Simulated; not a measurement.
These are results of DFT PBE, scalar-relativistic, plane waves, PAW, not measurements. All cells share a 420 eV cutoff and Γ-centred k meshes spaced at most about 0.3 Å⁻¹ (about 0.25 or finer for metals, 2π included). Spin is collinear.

All energies are static (0 K, no zero-point motion).

Compare these two cells of ZrNbTe₃, each relaxed at this level.

A. (parallel moments up to 3.2 μB, with smaller opposite ones on Te)

```cif
data_structure
_symmetry_space_group_name_H-M 'Pm-3m'
_symmetry_Int_Tables_number 221
_cell_length_a 5.5384
_cell_length_b 5.5384
_cell_length_c 5.5384
_cell_angle_alpha 90.000
_cell_angle_beta 90.000
_cell_angle_gamma 90.000
_cell_volume 169.88
loop_
_atom_site_label
_atom_site_type_symbol
_atom_site_symmetry_multiplicity
_atom_site_Wyckoff_symbol
_atom_site_fract_x
_atom_site_fract_y
_atom_site_fract_z
_atom_site_occupancy
Zr1 Zr 1 b 0.50000 0.50000 0.50000 1
Nb1 Nb 1 a 0.00000 0.00000 0.00000 1
Te1 Te 3 c 0.50000 0.00000 0.50000 1
```

B. (parallel moments up to 1.7 μB)

```cif
data_structure
_symmetry_space_group_name_H-M 'Pm-3m'
_symmetry_Int_Tables_number 221
_cell_length_a 5.3812
_cell_length_b 5.3812
_cell_length_c 5.3812
_cell_angle_alpha 90.000
_cell_angle_beta 90.000
_cell_angle_gamma 90.000
_cell_volume 155.83
loop_
_atom_site_label
_atom_site_type_symbol
_atom_site_symmetry_multiplicity
_atom_site_Wyckoff_symbol
_atom_site_fract_x
_atom_site_fract_y
_atom_site_fract_z
_atom_site_occupancy
Zr1 Zr 1 a 0.00000 0.00000 0.00000 1
Nb1 Nb 1 b 0.50000 0.50000 0.50000 1
Te1 Te 3 c 0.00000 0.50000 0.50000 1
```

Question: Which arrangement of the elements on these sites is preferred, and by what margin?

Answer: B is lower, by 87 meV/atom. The two share one framework of sites and differ in which element sits where. A has the cubic perovskite type, space group Pm-3m (No. 221), 34.0 Å³/atom and no gap on its mesh; B has the cubic perovskite type, space group Pm-3m (No. 221), 31.2 Å³/atom and no gap. Counting Te atoms around Nb and Zr (those within 1.25 times the shortest such distance or 1.15 times the sum of covalent radii, 1.27 where that leaves under three; the shortest distance is added where it exceeds 1.18 times the sum of covalent radii), A has Zr 6, Nb 12 from 3.9 Å and B has Zr 12 from 3.8 Å, Nb 6. The denser one is the lower, and pressure would at first widen the difference. Even the lower one lies +0.44 eV/atom against the reference forms of the elements (uncorrected), so neither is stable at this level. In A, around Zr lie 6 Te at 2.77 Å; around Nb lie 12 Te at 3.92 Å; around Te lie 2 Zr at 2.77 Å, 4 Nb at 3.92 Å and 8 Te at 3.92 Å. In B, around Zr lie 12 Te at 3.81 Å; Nb is surrounded by 6 Te at 2.69 Å; Te is surrounded by 2 Nb at 2.69 Å, 4 Zr at 3.81 Å and 8 Te at 3.81 Å. Both come from invented guesses. The lowest form computed isn't among them: it has space group P2_1/m (No. 11), 26.3 Å³/atom and lies 1.11 eV/atom below the best shown.

Spin–orbit coupling, which can matter for Te, is left out. The magnetic state reached may not be the lowest.
